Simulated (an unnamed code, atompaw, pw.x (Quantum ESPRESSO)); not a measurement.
## Zr: does the PAW (atompaw) potential hold in the solid?

```json
{"Element": "zirconium", "Generator": "atompaw 4.2.0.5", "Type": "PAW", "Functional": "PBEsol", "Relativity": "scalar-relativistic", "Frozen core": "[Ar] 3d10", "Valence charge": "12", "Reference configuration": "4s2 4p6 4d2 5s2 5p0", "Partial waves": "4s (bound): rc 1.60 bohr; 5s (bound): rc 2.35 bohr; 4p (bound): rc 1.80 bohr; 5p (bound, empty): rc 2.35 bohr; 4d (bound): rc 1.80 bohr; 4d channel at 0.25 Ry: rc 1.80 bohr", "Local potential": "bessel scheme, radius 2.05 bohr", "Core correction": "smooth core density matched at 1.40 bohr", "Augmentation charge": "sinc compensation charge, radius 1.95 bohr; PAW radius 2.35 bohr; waves and projectors: custom rrkj vanderbiltortho"}
```

Atomic tests: cutoffs needed: 30 Ry and 45 Ry (the cutoffs (Ry, on a coarse ladder) from which the occupation-weighted sum of valence levels, in a spherical-Bessel basis at the reference potential, stays within 10 and 1 mRy of its value at 400 Ry); ghost test: no extra level below or beside the all-electron valence levels (s, p, d, f tested) (spherical-Bessel basis up to 400 Ry, 20 bohr box); lowest eigenvalue of the overlap operator: 0.07 (s channel).

Crystal test: bcc Zr in pw.x 7.5, no spin, 13³ k-points, Fermi–Dirac smearing 0.01 Ry, cutoffs 55/550 Ry. The lattice is a test structure that the element need not adopt, and mesh and smearing are coarse.

pw.x input:

```
&control
  calculation='scf', prefix='x', pseudo_dir='./', outdir='./tmp', tstress=.true., disk_io='none'
/
&system
  ibrav=0, nat=1, ntyp=1, ecutwfc=55, ecutrho=550, nbnd=14,
  occupations='smearing', smearing='fd', degauss=0.01
/
&electrons
  conv_thr=1e-09, mixing_beta=0.4, electron_maxstep=70
/
ATOMIC_SPECIES
Zr 1.0 Zr.UPF
CELL_PARAMETERS angstrom
  -1.76986880 1.76986880 1.76986880
  1.76986880 -1.76986880 1.76986880
  1.76986880 1.76986880 -1.76986880
ATOMIC_POSITIONS crystal
Zr 0.0000 0.0000 0.0000
K_POINTS automatic
13 13 13 0 0 0
```

```bash
pw.x < Zr.scf.in > Zr.scf.out
```

**Question.** How does the run end?

**Answer.** It converges; the pressure is -0.23 GPa against -0.86 GPa from all-electron LAPW.  The log shows:

```
     scf convergence threshold =      1.0E-09
     Exchange-correlation= SLA PW PSX PSC
     number of k points=    84  Fermi-Dirac smearing, width (Ry)=  0.0100
     iteration #  1     ecut=    55.00 Ry     beta= 0.40
     total energy              =    -303.09608445 Ry
     estimated scf accuracy    <       0.03450089 Ry
     iteration #  2     ecut=    55.00 Ry     beta= 0.40
     total energy              =    -303.09627369 Ry
     estimated scf accuracy    <       0.00569268 Ry
     iteration #  3     ecut=    55.00 Ry     beta= 0.40
     total energy              =    -303.09696092 Ry
     estimated scf accuracy    <       0.00017907 Ry
     iteration #  4     ecut=    55.00 Ry     beta= 0.40
     total energy              =    -303.09699947 Ry
     estimated scf accuracy    <       0.00003189 Ry
     iteration #  5     ecut=    55.00 Ry     beta= 0.40
     total energy              =    -303.09700179 Ry
     estimated scf accuracy    <       0.00000133 Ry
     iteration #  6     ecut=    55.00 Ry     beta= 0.40
     total energy              =    -303.09700198 Ry
     estimated scf accuracy    <       0.00000010 Ry
     iteration #  7     ecut=    55.00 Ry     beta= 0.40
     total energy              =    -303.09700200 Ry
     estimated scf accuracy    <       0.00000004 Ry
     iteration #  8     ecut=    55.00 Ry     beta= 0.40
     the Fermi energy is    13.9865 ev
!    total energy              =    -303.09700201 Ry
     estimated scf accuracy    <          7.7E-10 Ry
     smearing contrib. (-TS)   =      -0.00787491 Ry
     The total energy is F=E-TS. E is the sum of the following terms:
     one-electron contribution =     -13.57689088 Ry
     hartree contribution      =      15.90805801 Ry
     xc contribution           =     -12.73416104 Ry
     ewald contribution        =     -78.34341013 Ry
     one-center paw contrib.   =    -214.34272306 Ry
     convergence has been achieved in   8 iterations
          total   stress  (Ry/bohr**3)                   (kbar)     P=       -2.33
     Message from routine punch:
     Nothing written, as per user request (disk_io='none')
```

Timing: one of the runs behind this, made with atompaw, needed 7.7 s on one thread of Intel Xeon Platinum 8488C. Launch command: `atompaw < Zr.input > Zr.log`. The machine was shared with other jobs.
